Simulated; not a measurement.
# Two states of Fe

```
Fe
1.0
    -1.48261    1.46775    1.47002
     1.48551   -1.49571    1.50089
     1.46410    1.47721   -1.49798
Fe
1
Direct
  0.91672 0.92964 0.98373
```

Method: r2SCAN; PAW, plane waves to 500 eV, 8×8×8 (shifted by 0.5, 0, 0 steps) mesh, cold occupations (width 0.0503 eV), atoms fixed.

State A: Fe1 up (collinear spin). State B: no moments (no spin polarisation).

Task: Which state is lower, and how do they differ?

Result: State A is lower by 1452.4 meV an atom at zero smearing.

```json
{"state": "A", "free energy (meV/atom)": "0.0", "largest moment in a small sphere (μB)": "2.94", "net moment (μB/cell)": "2.77", "gap on mesh (eV)": "metal", "pressure (GPa)": "-12.6", "largest force (eV/Å)": "0.00"}
{"state": "B", "free energy (meV/atom)": "1452.5", "largest moment in a small sphere (μB)": "0.00", "net moment (μB/cell)": "0.00", "gap on mesh (eV)": "metal", "pressure (GPa)": "-41.4", "largest force (eV/Å)": "0.00"}
```

Origin: a cell with some sites substituted, so it need not be a known compound. Caveats: the k mesh is coarse if the cell is a metal; atoms or cell far from equilibrium.

Timing: of two timed runs behind this, the shorter needed 16 s of wall time and the longer 28 s, on one thread (processor not recorded). The program was a development build.
